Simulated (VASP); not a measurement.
BiPd:

```
CELL_PARAMETERS angstrom
0.00000 2.90792 2.90792
2.90792 0.00000 2.90792
2.90792 2.90792 0.00000
ATOMIC_POSITIONS crystal
Bi 0.50000 0.50000 0.50000
Pd 0.00000 0.00000 0.00000
```

The cell was built by a generator and needn't be a form met in nature.

```yaml
Program: VASP 6.6.1
Task: relaxation of cell and atoms
Functional: PBE
Potentials_or_basis: VASP PAW PBE potentials, release 64 (Bi_d, Pd)
Cutoff: 600 eV
k_mesh: 8 × 8 × 8
Occupations: methfessel-paxton, width 0.1 eV
Spin: no spin polarisation
```

At the start: pressure -3.4 GPa; volume 24.59 Å³/atom.

Task: Where does the relaxation end?

Result: Over 3 steps the energy falls by 12.1 meV/atom and the volume is 23.50 Å³/atom (-4.4 %); space group Fm-3m (No. 225, to 0.05 Å).

The path:
```
step  energy change (eV)  largest force (eV/Å)  pressure (GPa)  volume (Å³)
   1              0.0000                0.0000           -3.35        49.18
   2             -0.0125                0.0000            2.78        45.61
   3             -0.0242                0.0000            0.00        47.00
```

Final structure:
```
Bi Pd
1.0
     0.00000    2.86430    2.86430
     2.86430    0.00000    2.86430
     2.86430    2.86430    0.00000
Bi Pd
1 1
Direct
  0.50000 0.50000 0.50000
  0.00000 0.00000 0.00000
```

Time and hardware: the PBE cell relaxation behind this (2 atoms in its input) needed 55 s of wall time on one MPI rank of Intel Xeon 6975P-C (Granite Rapids). The command was `mpirun -np 1 vasp_std > vasp.out`. The host was shared with other jobs.
